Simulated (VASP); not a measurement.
System: TlCl (CsCl type, first atom moved by 0.06 Å along [111]), 2 atoms in the cell.

```
CELL_PARAMETERS angstrom
3.90000 0.00000 0.00000
0.00000 3.90000 0.00000
0.00000 0.00000 3.90000
ATOMIC_POSITIONS crystal
Tl 0.00888 0.00888 0.00888
Cl 0.50000 0.50000 0.50000
```

Code and potentials: VASP, Tl_d/Cl, 341 eV. Settings: k-mesh 4×4×4 Γ-centred; Fermi–Dirac smearing of 0.05 eV; no spin polarisation; no spin–orbit coupling. For HSE06: HFSCREEN = 0.208; HFRCUT = 0; PRECFOCK = Normal.

One run gave:

```yaml
Pressure: -0.63 GPa
Gap_on_the_mesh: 3.00 eV
```

(1) Which level of theory was it?
A. PBE
B. HSE06

## Answers

(1) B. All runs:

```
level  pressure (GPa)  gap (eV)
  PBE           -0.27      2.20
HSE06           -0.63      3.00
```

VASP prints the stress at a fixed plane-wave basis, so it holds the Pulay stress of this cutoff.

A gap read on the mesh is an upper bound of this method's gap, since the mesh can miss a band edge. The k-mesh is modest, so these values aren't fully converged in k. Spin–orbit coupling is left out; with heavy elements it can shift the gap and split levels by tenths of an eV. Potentials made with PBE were used with another functional (at least in: VASP, Tl_d/Cl, 341 eV (HSE06)). Semilocal functionals give gaps that mostly lie well below measured ones.

Of two timed runs behind this (inputs of 2 atoms), the shorter took 3.6 s of wall time and the longer 3.8 min, on one MPI rank (processor not recorded). Launch command: `vasp_std`. The hosts were shared, so the times are rough.
